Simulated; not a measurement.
# 4 guesses for ZrPd₂Se₅ and where they end

These are results of DFT PBE, scalar-relativistic, plane waves, PAW, not measurements. All cells share a 420 eV cutoff and Γ-centred k meshes spaced about 0.3 Å⁻¹ or finer (0.25 for metals, 2π included). No spin polarisation in the final relaxations.

Each guess was relaxed in cell and atoms at zero pressure, within the symmetry of its start. Temperature and zero-point effects are left out. Coordination counts Se atoms around Pd and Zr (those within 1.25 times the shortest such distance or 1.15 times the sum of covalent radii, 1.27 where that leaves under three; a plus sign parts nearer from farther groups).

| guess | made from | start group | V start (Å³/atom) | end group | V end (Å³/atom) | coordination at the end | gap on mesh (eV) | E over the lowest end (meV/atom) |
| --- | --- | --- | --- | --- | --- | --- | --- | --- |
| 1 | a cell proposed by chemical analogy | Cmcm | 22.4 | Cmcm | 25.2 | Zr 6, Pd 6 | 0 | 85 |
| 2 | a cell proposed by chemical analogy | P-3m1 | 22.4 | P-3m1 | 24.2 | Zr 6, Pd 3+3 | 0 | 0 |
| 3 | a cell proposed by chemical analogy | Cmcm | 22.4 | Cmcm | 24.2 | Zr 4, Pd 6 | 0 | 55 |
| 4 | a cell proposed by chemical analogy | Pmmn | 22.4 | ? | ? | ? | ? | ? |

Guess 4 as it starts:

```cif
data_structure
_symmetry_space_group_name_H-M 'Pmmn:1'
_symmetry_Int_Tables_number 59
_cell_length_a 4.4100
_cell_length_b 13.8300
_cell_length_c 5.8700
_cell_angle_alpha 90.000
_cell_angle_beta 90.000
_cell_angle_gamma 90.000
_cell_volume 358.01
loop_
_atom_site_label
_atom_site_type_symbol
_atom_site_symmetry_multiplicity
_atom_site_Wyckoff_symbol
_atom_site_fract_x
_atom_site_fract_y
_atom_site_fract_z
_atom_site_occupancy
Zr1 Zr 2 b 0.00000 0.50000 0.14080 1
Pd1 Pd 4 e 0.50000 0.34790 0.39220 1
Se1 Se 4 e 0.50000 0.36450 0.05800 1
Se2 Se 2 a 0.50000 0.50000 0.51980 1
Se3 Se 4 e 0.00000 0.67700 0.51230 1
```

Problem. Predict the end of this guess and its energy over the lowest end.

Solution. It ends in space group Pmmn (No. 59), with a = 3.586 Å, b = 16.116 Å, c = 6.819 Å, 24.6 Å³/atom and no gap. It lies 23 meV/atom over the lowest end, above guess 2 and below guess 3. Counting Se atoms around Pd and Zr, this end has Zr 6, Pd 5 and the lowest (guess 2) has Zr 6, Pd 3+3.

```
Zr Pd Se
1.0
     3.58586    0.00000    0.00000
     0.00000   16.11585    0.00000
     0.00000    0.00000    6.81914
Zr Pd Se
2 4 10
Direct
  0.00000 0.50000 0.23954
  0.50000 0.00000 0.76046
  0.50000 0.34407 0.43465
  0.50000 0.65593 0.43465
  0.00000 0.15593 0.56535
  0.00000 0.84407 0.56535
  0.50000 0.39221 0.08341
  0.50000 0.60779 0.08341
  0.50000 0.50000 0.54655
  0.00000 0.69566 0.66648
  0.00000 0.30434 0.66648
  0.00000 0.10779 0.91659
  0.00000 0.89221 0.91659
  0.00000 0.00000 0.45345
  0.50000 0.19566 0.33352
  0.50000 0.80434 0.33352
```

Formation energies are uncorrected and refer to the elements' standard structures at the same level.

Problem. Is the lowest end bound against the elements?

Solution. Yes: its formation energy is −0.62 eV/atom. It lies below the elements, which doesn't yet make it stable against other compounds or structures.

No dispersion correction is applied, so the spacing and binding between layers, chains or molecules are poorly described (P-3m1, Pmmn, Cmcm at 24.2 Å³/atom), and this can change margins and order among such cells. The reference form of Se is held partly by dispersion forces, which this level lacks. Cells relaxed within their symmetry can be saddle points. A lower structure may well exist outside this small set. Some structure types and database cells were kept out of the candidates from the start, so a known form may be missing.

Run times: 6 of the runs behind this (PBE cell relaxation; inputs of 8 to 16 atoms) took 12 s to 8 min of wall time each (median 1.7 min), on one thread of Intel Xeon 6975P-C (Granite Rapids). Launch command: `dft run input.yaml --threads 1 --pin off --max-ram 2560MiB --backend cpu --events-out ev --progress --plain --runs-dir out`. The hosts were shared, so the times are rough. The program was a development build.
